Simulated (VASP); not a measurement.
The system is RhO2.

```
Rh O
1.0
     0.00000    2.39676    2.39676
     2.39676    0.00000    2.39676
     2.39676    2.39676    0.00000
Rh O
1 2
Direct
  0.00000 0.00000 0.00000
  0.25000 0.25000 0.25000
  0.75000 0.75000 0.75000
```

The cell comes from a database or a generator and needn't be the stable form of this composition.

| Quantity | Value |
| --- | --- |
| Program | VASP 6.6.1 |
| Task | relaxation of cell and atoms |
| Functional | PBE |
| Potentials or basis | VASP PAW PBE potentials, release 64 (Rh_pv, O) |
| Cutoff | 900 eV |
| k mesh | 10 × 10 × 10 |
| Occupations | fermi-dirac, width 0.05 eV |
| Spin | no spin polarisation |

At the start: pressure 21.7 GPa; volume 9.18 Å³/atom.

**Question.** How do energy, volume and symmetry change on relaxing?

**Answer.** Over 4 steps the energy falls by 43.8 meV/atom and the volume is 9.87 Å³/atom (+7.6 %); space group Fm-3m (No. 225, to 0.05 Å).

Step by step:
| step | energy change (eV) | largest force (eV/Å) | pressure (GPa) | volume (Å³) |
| --- | --- | --- | --- | --- |
| 1 | 0.0000 | 0.0000 | 21.67 | 27.54 |
| 2 | 0.0880 | 0.0000 | -20.09 | 32.79 |
| 3 | -0.1314 | 0.0000 | -0.46 | 29.67 |
| 4 | -0.1315 | 0.0000 | -0.09 | 29.62 |

Final structure:
```xyz
3
Lattice="0.0000 2.4557 2.4557 2.4557 0.0000 2.4557 2.4557 2.4557 0.0000" Properties=species:S:1:pos:R:3 pbc="T T T"
Rh    0.0000    0.0000    0.0000
O     1.2279    1.2279    1.2279
O     3.6836    3.6836    3.6836
```

Caveat: an odd number of electrons without spin polarisation forces a metal; a magnetic or distorted state may lie lower.

The PBE cell relaxation behind this (3 atoms in its input) needed 2 min of wall time on one MPI rank of AMD EPYC 9R45 (Zen 5). The command was `mpirun -np 1 vasp_std > vasp.out`. The host was shared with other jobs.
